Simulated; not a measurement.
The calculation used DFT PBE, scalar-relativistic, plane waves, PAW. All cells share a 420 eV cutoff and Γ-centred k meshes spaced at most about 0.3 Å⁻¹ (about 0.25 or finer for metals, 2π included). No spin polarisation.

These are static total energies at zero pressure.

Question: Which of these relaxed structures of Si3Sn is the lowest in energy?
A.

```
CELL_PARAMETERS angstrom
4.06034 0.00000 0.00000
0.00000 4.06034 0.00000
0.00000 0.00000 5.79705
ATOMIC_POSITIONS crystal
Si 0.50000 0.00000 0.22469
Si 0.00000 0.50000 0.77531
Si 0.50000 0.50000 0.00000
Sn 0.00000 0.00000 0.50000
```

B.

```
CELL_PARAMETERS angstrom
-2.69543 2.69543 2.69543
2.69543 -2.69543 2.69543
2.69543 2.69543 -2.69543
ATOMIC_POSITIONS crystal
Si 0.00000 0.50000 0.50000
Si 0.50000 0.00000 0.50000
Si 0.50000 0.50000 0.00000
Sn 0.00000 0.00000 0.00000
```

Answer: A. The other, B, lies 0.34 eV/atom higher. Forms: A P-4m2; B Im-3m. Counting Si atoms around Sn (those within 1.25 times the shortest such distance or 1.15 times the sum of covalent radii, 1.27 where that leaves under three): A has Sn 4; B has Sn 6. Both come from invented guesses. Shaken at random and relaxed again, A came back. Even the lowest of the cells shown lies +0.13 eV/atom against the elements.

Cells without such a test can be saddle points. Some structure types and database cells were kept out of the candidates from the start, so a known form may be missing.
